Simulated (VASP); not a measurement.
System: Gd₂O₃, 5 atoms in the cell.

```
Gd O
1.0
     3.74000    0.00000    0.00000
    -1.87000    3.23894    0.00000
     0.00000    0.00000    5.88000
Gd O
2 3
Direct
  0.33333 0.66667 0.25000
  0.66667 0.33333 0.75000
  0.00000 0.00000 0.00000
  0.33333 0.66667 0.64500
  0.66667 0.33333 0.35500
```

The calculation used VASP 6.6.1, r²SCAN, plane waves, standard recommended PAW potentials, 4f in the valence.

Cutoff 680 eV; orbitals from an earlier step on the same cell; potentials Gd O; PREC = Accurate; k-mesh 5×5×3 Γ-centred; Fermi–Dirac smearing of 0.05 eV; starting moments Gd1 7, Gd2 -7 μB; no spin–orbit coupling.

How large is the gap on this mesh, is it direct, and where do the band edges lie (fractions of the reciprocal vectors of this cell)?

4.44 eV, indirect from (0.000, 0.000, 0.000) to (0.400, 0.200, 0.000); the smallest direct gap is 4.57 eV.

List the levels near the gap for spin up at (0.000, 0.000, 0.000), (0.200, 0.000, 0.000), (0.400, 0.000, 0.000), (0.400, 0.200, 0.000), (0.000, 0.000, 0.333), in eV from the top of the valence band (v1 is the highest filled band, c1 the lowest empty one).


```
                    k     v4     v3     v2     v1    c1    c2    c3
(0.000, 0.000, 0.000)  -1.60  -0.36  -0.36   0.00  4.57  4.88  4.88
(0.200, 0.000, 0.000)  -1.11  -1.01  -0.50  -0.21  4.60  4.84  4.86
(0.400, 0.000, 0.000)  -1.18  -0.93  -0.65  -0.32  4.51  4.75  4.86
(0.400, 0.200, 0.000)  -1.25  -0.89  -0.60  -0.50  4.44  4.75  4.85
(0.000, 0.000, 0.333)  -1.30  -0.55  -0.35  -0.35  4.68  4.82  4.82
```

List the levels near the gap for spin down at (0.000, 0.000, 0.000), (0.200, 0.000, 0.000), (0.400, 0.000, 0.000), (0.400, 0.200, 0.000), (0.000, 0.000, 0.333), in eV from the top of the valence band (v1 is the highest filled band, c1 the lowest empty one).


```json
{"k": "(0.000, 0.000, 0.000)", "v4": "-1.60", "v3": "-0.36", "v2": "-0.36", "v1": "0.00", "c1": "4.57", "c2": "4.88", "c3": "4.88"}
{"k": "(0.200, 0.000, 0.000)", "v4": "-1.11", "v3": "-1.01", "v2": "-0.50", "v1": "-0.21", "c1": "4.60", "c2": "4.84", "c3": "4.86"}
{"k": "(0.400, 0.000, 0.000)", "v4": "-1.18", "v3": "-0.93", "v2": "-0.65", "v1": "-0.32", "c1": "4.51", "c2": "4.75", "c3": "4.86"}
{"k": "(0.400, 0.200, 0.000)", "v4": "-1.25", "v3": "-0.89", "v2": "-0.60", "v1": "-0.50", "c1": "4.44", "c2": "4.75", "c3": "4.85"}
{"k": "(0.000, 0.000, 0.333)", "v4": "-1.30", "v3": "-0.55", "v2": "-0.35", "v1": "-0.35", "c1": "4.68", "c2": "4.82", "c3": "4.82"}
```

A gap read on the mesh is an upper bound of this method's gap, since the mesh can miss a band edge. The cell is a model and need not be the structure known for this compound. Spin–orbit coupling is left out; with heavy elements it can shift the gap and split levels by tenths of an eV. With an open f shell the self-consistent state may not be the lowest one. Potentials made with PBE were used with another functional. Semilocal functionals give gaps that mostly lie well below measured ones.

Time and hardware: the VASP run behind this (5 atoms in its input) needed 11 min of wall time on one MPI rank (processor not recorded). Command: `vasp_std`. The host was shared with other jobs, which can slow a run.
